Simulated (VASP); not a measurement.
# CuCl in VASP: one cell, several levels of theory, part 2 of 2

VASP 6.6.1, plane waves, PAW.

**3. r2SCAN**

INCAR

```
ENCUT = 520.000000
SIGMA = 0.010000
EDIFF = 1.00e-07
ALGO = Normal
METAGGA = R2SCAN
PREC = Accurate
IBRION = -1
ISIF = 2
ISMEAR = 0
NBANDS = 16
NELM = 120
NSW = 0
LASPH = .TRUE.
LCHARG = .TRUE.
LELF = .TRUE.
LWAVE = .FALSE.
LREAL = .FALSE.
```

KPOINTS

```
KPOINTS created by Atomic Simulation Environment
0
Gamma
8 8 8
0 0 0
```

KPOINTS_OPT

```
special points
6
Reciprocal
0.0000000000 0.0000000000 0.0000000000 1
-0.5000000000 -0.5000000000 0.0000000000 1
-0.3750000000 -0.3750000000 0.2500000000 1
-0.3750000000 0.0000000000 0.3750000000 1
0.0000000000 0.0000000000 0.5000000000 1
-0.5000000000 -0.2500000000 0.2500000000 1
```

POSCAR

```
Cu Cl
 1.0000000000000000
    -0.0000000000000000    2.6787561796253239    2.6787561796253239
     2.6787561796253239   -0.0000000000000000    2.6787561796253239
     2.6787561796253239    2.6787561796253239   -0.0000000000000000
 Cu  Cl
   1   1
Cartesian
 -0.0000000000000000  0.0000000000000000 -0.0000000000000000
  1.3393780898126619  1.3393780898126619  1.3393780898126619
```

Command:

```console
> mpirun -np 1 vasp_std
```

Standard output, without the iteration lines:

```text
POSCAR found type information on POSCAR CuCl
 POSCAR found :  2 types and       2 ions
 -----------------------------------------------------------------------------
|                                                                             |
|                                                                             |
|     You enforced a specific xc type in the INCAR file but a different       |
|     I HOPE YOU KNOW WHAT YOU ARE DOING!                                     |
|                                                                             |
 -----------------------------------------------------------------------------

 LDA part: xc-table for (None), standard interpolation
 POSCAR, INCAR and KPOINTS ok, starting setup
 FFT: planning ... GRIDC
 FFT: planning ... GRID_SOFT
 FFT: planning ... GRID
 WAVECAR not read
 entering main loop
 Start KPOINTS_OPT (optional k-point list driver)
k-point batch [1-6\6]
```

OSZICAR:

```text
N       E                     dE             d eps       ncg     rms          rms(c)
DAV:   1     0.101312866222E+03    0.10131E+03   -0.84711E+03   952   0.138E+03
DAV:   2    -0.126215565504E+02   -0.11393E+03   -0.10296E+03  1032   0.270E+02
DAV:   3    -0.216094171152E+02   -0.89879E+01   -0.88696E+01  1192   0.799E+01
DAV:   4    -0.218120511159E+02   -0.20263E+00   -0.20250E+00  1144   0.114E+01
DAV:   5    -0.218194603216E+02   -0.74092E-02   -0.74086E-02  1256   0.244E+00    0.627E+00
DAV:   6    -0.182892173481E+02    0.35302E+01   -0.50654E+00   960   0.545E+01    0.443E+00
DAV:   7    -0.179725443564E+02    0.31667E+00   -0.88806E-01  1064   0.274E+01    0.238E+00
DAV:   8    -0.179847617437E+02   -0.12217E-01   -0.30642E-01  1120   0.136E+01    0.120E+00
DAV:   9    -0.179673957829E+02    0.17366E-01   -0.61219E-02  1200   0.707E+00    0.148E-01
DAV:  10    -0.179679770227E+02   -0.58124E-03   -0.33455E-03  1168   0.514E-01    0.117E-01
DAV:  11    -0.179677508935E+02    0.22613E-03   -0.77310E-04  1312   0.507E-01    0.740E-02
DAV:  12    -0.179676589468E+02    0.91947E-04   -0.50228E-04  1504   0.484E-01    0.747E-02
DAV:  13    -0.179676321260E+02    0.26821E-04   -0.13809E-04  1280   0.159E-01    0.344E-02
DAV:  14    -0.179676304969E+02    0.16291E-05   -0.16081E-05  1408   0.947E-02    0.760E-03
DAV:  15    -0.179676299382E+02    0.55872E-06   -0.17652E-06  1408   0.109E-02    0.580E-03
DAV:  16    -0.179676309831E+02   -0.10449E-05   -0.12008E-06  1232   0.126E-02    0.120E-03
DAV:  17    -0.179676309076E+02    0.75453E-07   -0.35699E-08   616   0.212E-03
   1 F= -.17967631E+02 E0= -.17967631E+02  d E =-.247205E-62
       N       E                     dE             ncg
DAV:   1     0.939666048948E+03   -0.24186E+04      192
DAV:   2     0.295831784434E+03   -0.64383E+03      216
DAV:   3     0.249890177712E+03   -0.45942E+02      248
DAV:   4     0.248779285859E+03   -0.11109E+01      232
DAV:   5     0.248742645654E+03   -0.36640E-01      256
DAV:   6     0.248741046765E+03   -0.15989E-02      240
DAV:   7     0.248740960511E+03   -0.86254E-04      296
DAV:   8     0.248740960364E+03   -0.14660E-06      224
DAV:   9     0.248740960363E+03   -0.16667E-08      168
```

OUTCAR, selected sections:

```text
k-points           NKPTS =     29   k-points in BZ     NKDIM =     29   number of bands    NBANDS=     16

   NELECT =      18.0000    total number of electrons

   dimension x,y,z NGX =    28 NGY =   28 NGZ =   28
   dimension x,y,z NGXF=    56 NGYF=   56 NGZF=   56

  energy-cutoff  :      520.00
  volume of cell :       38.44
      direct lattice vectors                 reciprocal lattice vectors
     0.000000000  2.678756180  2.678756180    -0.186653792  0.186653792  0.186653792
     2.678756180  0.000000000  2.678756180     0.186653792 -0.186653792  0.186653792
     2.678756180  2.678756180  0.000000000     0.186653792  0.186653792 -0.186653792

 k-points in reciprocal lattice and weights: KPOINTS created by Atomic Simulation Env
   0.00000000  0.00000000  0.00000000       0.002
   0.12500000  0.00000000  0.00000000       0.016
   0.25000000  0.00000000  0.00000000       0.016
   0.37500000  0.00000000  0.00000000       0.016
   0.50000000  0.00000000  0.00000000       0.008
   0.12500000  0.12500000  0.00000000       0.012
   0.25000000  0.12500000  0.00000000       0.047
   0.37500000  0.12500000  0.00000000       0.047
[... 21 more k-points ...]

 E-fermi :   4.1315

 k-point     1 :       0.0000    0.0000    0.0000
  band No.  band energies     occupation
      1     -13.9930      2.00000
      2      -1.3089      2.00000
      3      -1.3089      2.00000
      4      -1.3089      2.00000
      5       2.4499      2.00000
      6       2.4499      2.00000
      7       4.0158      2.00000
      8       4.0159      2.00000
      9       4.0159      2.00000
     10       4.9700      0.00000
     11      11.2154      0.00000
     12      11.2155      0.00000
     13      11.2155      0.00000
     14      16.2686      0.00000
     15      16.2686      0.00000
     16      17.3764      0.00000

 k-point     2 :       0.1250    0.0000    0.0000
  band No.  band energies     occupation
      1     -13.9270      2.00000
      2      -1.6128      2.00000
      3      -1.3040      2.00000
      4      -1.3039      2.00000
      5       2.4403      2.00000
      6       2.4403      2.00000
      7       3.6567      2.00000
      8       3.9382      2.00000
      9       3.9383      2.00000
     10       5.6225      0.00000
     11      10.8459      0.00000
     12      11.4305      0.00000
     13      11.4307      0.00000
     14      15.6846      0.00000
     15      15.6846      0.00000
     16      17.7417      0.00000

 k-point     3 :       0.2500    0.0000    0.0000
  band No.  band energies     occupation
      1     -13.7613      2.00000
      2      -2.2624      2.00000
      3      -1.2948      2.00000
      4      -1.2948      2.00000
      5       2.4407      2.00000
      6       2.4408      2.00000
      7       3.1422      2.00000
      8       3.7434      2.00000
      9       3.7435      2.00000
     10       6.6729      0.00000
     11      10.4941      0.00000
     12      11.7364      0.00000
     13      11.7366      0.00000
     14      15.4586      0.00000
     15      15.4586      0.00000
     16      16.8146      0.00000

 k-point     4 :       0.3750    0.0000    0.0000
  band No.  band energies     occupation
      1     -13.5857      2.00000
      2      -2.8383      2.00000
      3      -1.2894      2.00000
      4      -1.2894      2.00000
      5       2.4864      2.00000
      6       2.4866      2.00000
      7       2.7313      2.00000
      8       3.5223      2.00000
      9       3.5224      2.00000
     10       7.2605      0.00000
     11      10.8893      0.00000
     12      11.6888      0.00000
     13      11.6889      0.00000
     14      16.3949      0.00000
     15      16.5010      0.00000
     16      16.5011      0.00000

 k-point     5 :       0.5000    0.0000    0.0000
  band No.  band energies     occupation
      1     -13.5097      2.00000
      2      -3.0633      2.00000
      3      -1.2884      2.00000
      4      -1.2883      2.00000
      5       2.5264      2.00000
      6       2.5266      2.00000
      7       2.5737      2.00000
      8       3.4144      2.00000
      9       3.4146      2.00000
     10       7.3666      0.00000
     11      11.3025      0.00000
     12      11.5982      0.00000
     13      11.5983      0.00000
     14      16.5115      0.00000
     15      17.7083      0.00000
     16      17.7084      0.00000

 k-point     6 :       0.1250    0.1250    0.0000
  band No.  band energies     occupation
      1     -13.9051      2.00000
      2      -1.6476      2.00000
      3      -1.3304      2.00000
      4      -1.3303      2.00000
      5       2.3902      2.00000
      6       2.4792      2.00000
      7       3.7355      2.00000
      8       3.8132      2.00000
      9       3.8133      2.00000
     10       5.8412      0.00000
     11      10.5079      0.00000
     12      11.6519      0.00000
     13      11.6520      0.00000
     14      14.5700      0.00000
     15      16.4092      0.00000
     16      18.6845      0.00000

 k-point     7 :       0.2500    0.1250    0.0000
  band No.  band energies     occupation
      1     -13.7726      2.00000
      2      -2.1170      2.00000
      3      -1.3467      2.00000
      4      -1.3416      2.00000
      5       2.3508      2.00000
      6       2.5032      2.00000
      7       3.2991      2.00000
      8       3.6000      2.00000
      9       3.7114      2.00000
     10       6.7699      0.00000
     11      10.0962      0.00000
     12      11.7908      0.00000
     13      12.0917      0.00000
     14      14.1131      0.00000
     15      16.3521      0.00000
     16      18.3896      0.00000

 k-point     8 :       0.3750    0.1250    0.0000
  band No.  band energies     occupation
      1     -13.5992      2.00000
      2      -2.6450      2.00000
      3      -1.4034      2.00000
      4      -1.3342      2.00000
      5       2.3780      2.00000
      6       2.5345      2.00000
      7       2.8222      2.00000
      8       3.3982      2.00000
      9       3.5181      2.00000
     10       7.6056      0.00000
     11      10.2621      0.00000
     12      11.4765      0.00000
     13      12.1758      0.00000
     14      15.1195      0.00000
     15      17.0287      0.00000
     16      17.7109      0.00000

 k-point     9 :       0.5000    0.1250    0.0000
  band No.  band energies     occupation
      1     -13.4882      2.00000
      2      -2.9395      2.00000
      3      -1.4782      2.00000
      4      -1.3112      2.00000
      5       2.4310      2.00000
      6       2.5331      2.00000
      7       2.5977      2.00000
      8       3.3131      2.00000
      9       3.3324      2.00000
     10       7.8806      0.00000
     11      10.4879      0.00000
     12      11.7838      0.00000
     13      11.9990      0.00000
     14      16.3198      0.00000
     15      17.7313      0.00000
     16      17.8979      0.00000

 k-point    10 :      -0.3750    0.1250    0.0000
  band No.  band energies     occupation
      1     -13.5134      2.00000
      2      -2.8656      2.00000
      3      -1.5133      2.00000
      4      -1.2825      2.00000
      5       2.4539      2.00000
      6       2.4857      2.00000
      7       2.6613      2.00000
      8       3.2362      2.00000
      9       3.4767      2.00000
     10       7.8701      0.00000
     11      10.5915      0.00000
     12      11.5447      0.00000
     13      11.9413      0.00000
     14      16.1599      0.00000
     15      17.2161      0.00000
     16      18.0442      0.00000

 k-point    11 :      -0.2500    0.1250    0.0000
  band No.  band energies     occupation
      1     -13.6575      2.00000
      2      -2.4668      2.00000
      3      -1.4784      2.00000
      4      -1.2665      2.00000
      5       2.3876      2.00000
      6       2.5075      2.00000
      7       2.9660      2.00000
      8       3.3503      2.00000
      9       3.7149      2.00000
     10       7.4257      0.00000
     11      10.4564      0.00000
     12      11.3057      0.00000
     13      11.9665      0.00000
     14      14.7942      0.00000
     15      16.7277      0.00000
     16      17.9055      0.00000

 k-point    12 :      -0.1250    0.1250    0.0000
  band No.  band energies     occupation
      1     -13.8276      2.00000
      2      -1.9529      2.00000
      3      -1.3869      2.00000
      4      -1.2762      2.00000
      5       2.3929      2.00000
      6       2.4727      2.00000
      7       3.4272      2.00000
      8       3.5953      2.00000
      9       3.9009      2.00000
     10       6.4046      0.00000
     11      10.4976      0.00000
     12      11.5930      0.00000
     13      11.6815      0.00000
     14      14.7438      0.00000
     15      15.8391      0.00000
     16      18.6287      0.00000

[... the tables of k-points 13 to 29 left out ...]

  Total        0.0168499      0.0168499      0.0168499      0.0000000      0.0000000      0.0000000
  in kB        0.7022291      0.7022291      0.7022291      0.0000000      0.0000000      0.0000000
  external PRESSURE =       0.7022291 kB  Pullay stress =       0.0000000 kB

 POSITION                                       TOTAL-FORCE (eV/Angst)
 -----------------------------------------------------------------------------------
      0.00000      0.00000      0.00000         0.000000      0.000000      0.000000
      1.33938      1.33938      1.33938        -0.000000     -0.000000     -0.000000
 -----------------------------------------------------------------------------------
    total drift:                                0.000033      0.000033      0.000033

  FREE ENERGIE OF THE ION-ELECTRON SYSTEM (eV)
  ---------------------------------------------------
  free  energy   TOTEN  =       -17.9676309076 eV

  energy  without entropy=      -17.9676309076  energy(sigma->0) =      -17.96763091
```

Hardware: 1 MPI rank of Intel Xeon Platinum 8488C, shared host.

The levels at the points of KPOINTS_OPT are read from vasprun.xml.

Levels at the named points, in eV from the top of band v (v: the last filled band by count, c: the next):

```tsv
point	v−1	v	c	c+1
Γ	0.00	0.00	0.95	7.20
X	-1.18	-1.18	3.66	4.90
U	-1.08	-0.93	4.51	5.64
K	-1.08	-0.93	4.51	5.64
L	-0.60	-0.60	3.35	7.29
W	-1.18	-0.83	5.31	5.88
```

The r2SCAN gap is 0.95 eV, direct at Γ. Pressure: 0.07 GPa; the forces vanish within 0.01 eV/Å.

**4. What came out**

This closing draws on all 2 parts.

```
 level  gap (eV)  pressure (GPa)  unnamed: gap (eV)  unnamed: pressure (GPa)
   PBE      0.60            2.12              0.60                    1.98
r2SCAN      0.95            0.07              0.97                   -0.01
```

The gap runs from 0.60 eV (PBE) to 0.95 eV (r2SCAN). A measured gap is 3.399 eV (direct; 4.2 K; a printed reference work, data compilation). The misses are: PBE -2.80, r2SCAN -2.44 eV; r2SCAN comes nearest. So large a miss can be the level of theory's own, or it may mean another phase, state or a wrong row. The calculation is for fixed nuclei; the measurement holds lattice motion too. The pressure is highest with PBE (2.1 GPa) and lowest with r2SCAN (0.1 GPa), which orders the cells that they would relax to. The two programs agree on the gap within 0.03 eV, far less than the spread between functionals. The two codes have different PAW datasets and cutoffs. VASP's cell holds 18 valence electrons and the unnamed code's 26.

Wall times with 2 atoms in the input: PBE single point, 14 s; r2SCAN single point, 61 s. They ran on one MPI rank of Intel Xeon Platinum 8488C. Each time covers all that its run computed. The machines were shared with other jobs, which can slow a run.
